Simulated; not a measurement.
Sn2S3 under strain: ³³S NMR of the central transition

Cell: a COD entry, relaxed with PBE at fixed cell and then changed (z compressed by 1 %, ions relaxed).

```
CELL_PARAMETERS angstrom
8.86400 0.00000 0.00000
0.00000 3.74700 0.00000
0.00000 0.00000 13.87980
ATOMIC_POSITIONS crystal
Sn 0.16689 0.25000 0.94774
Sn 0.83311 0.75000 0.05226
Sn 0.66689 0.25000 0.55226
Sn 0.33311 0.75000 0.44774
Sn 0.49107 0.75000 0.83009
Sn 0.50893 0.25000 0.16991
Sn 0.99107 0.75000 0.66991
Sn 0.00893 0.25000 0.33009
S 0.28960 0.25000 0.78441
S 0.71040 0.75000 0.21559
S 0.78960 0.25000 0.71559
S 0.21040 0.75000 0.28441
S 0.98134 0.75000 0.89113
S 0.01866 0.25000 0.10887
S 0.48134 0.75000 0.60887
S 0.51866 0.25000 0.39113
S 0.34253 0.75000 0.00717
S 0.65747 0.25000 0.99283
S 0.84253 0.75000 0.49283
S 0.15747 0.25000 0.50717
```

Atom numbers follow the list; atoms alike are taken as one site, whose name carries the number of the first.

Computed with an electronic-structure code: DFT, PBE, plane waves and PAW, scalar-relativistic, 420 eV cutoff, Γ-centred 4×9×3 k-points, Fermi–Dirac smearing 0.02 eV.

³³S has I = 3/2 and Q = -69.40 mb (Pyykkö 2018); at 18.8 T its Larmor frequency is ν₀ = 61.5 MHz. Only the quadrupole interaction is simulated: positions count from each site's isotropic chemical shift, and shift anisotropy, dipolar and J coupling are left out.

(1) Simulate the second-order pattern (static powder, Gaussian broadening 20 kHz) of site S17 (3 Sn at 2.57–2.79 Å; also 2 Sn at 3.28 Å).

Results:

(1) The calculation gives C_Q = 9.55 MHz and η = 0.89, so ν_Q = 4.77 MHz and the centre of gravity lies at -762 ppm (-46.9 kHz).

```json
{"offset (kHz)": "-256.8", "height": "0"}
{"offset (kHz)": "-246.6", "height": "2"}
{"offset (kHz)": "-236.4", "height": "11"}
{"offset (kHz)": "-226.2", "height": "22"}
{"offset (kHz)": "-216.1", "height": "27"}
{"offset (kHz)": "-205.9", "height": "29"}
{"offset (kHz)": "-195.7", "height": "30"}
{"offset (kHz)": "-185.6", "height": "31"}
{"offset (kHz)": "-175.4", "height": "31"}
{"offset (kHz)": "-165.2", "height": "32"}
{"offset (kHz)": "-155.0", "height": "34"}
{"offset (kHz)": "-144.9", "height": "35"}
{"offset (kHz)": "-134.7", "height": "36"}
{"offset (kHz)": "-124.5", "height": "38"}
{"offset (kHz)": "-114.4", "height": "39"}
{"offset (kHz)": "-104.2", "height": "41"}
{"offset (kHz)": "-94.0", "height": "43"}
{"offset (kHz)": "-83.8", "height": "46"}
{"offset (kHz)": "-73.7", "height": "49"}
{"offset (kHz)": "-63.5", "height": "52"}
{"offset (kHz)": "-53.3", "height": "56"}
{"offset (kHz)": "-43.1", "height": "62"}
{"offset (kHz)": "-33.0", "height": "71"}
{"offset (kHz)": "-22.8", "height": "84"}
{"offset (kHz)": "-12.6", "height": "95"}
{"offset (kHz)": "-2.5", "height": "98"}
{"offset (kHz)": "7.7", "height": "100"}
{"offset (kHz)": "17.9", "height": "92"}
{"offset (kHz)": "28.1", "height": "67"}
{"offset (kHz)": "38.2", "height": "45"}
{"offset (kHz)": "48.4", "height": "34"}
{"offset (kHz)": "58.6", "height": "31"}
{"offset (kHz)": "68.7", "height": "29"}
{"offset (kHz)": "78.9", "height": "27"}
{"offset (kHz)": "89.1", "height": "26"}
{"offset (kHz)": "99.3", "height": "24"}
{"offset (kHz)": "109.4", "height": "19"}
{"offset (kHz)": "119.6", "height": "9"}
{"offset (kHz)": "129.8", "height": "2"}
{"offset (kHz)": "139.9", "height": "0"}
```

Without spin–orbit coupling (the program notes it for Sn) the gradients can shift by some per cent, and by up to a factor of two, as the program warns.

Timing: the run behind this (20 atoms in its input) took 1.7 min on 4 threads of Arm Neoverse V1, with a peak memory of 2.2 GiB. Launch command: `dft run input.yaml --threads 4 --pin off --max-ram 8192MiB --backend cpu --events-out ev --progress --plain --runs-dir out`. The host was shared, and the program was a development build.
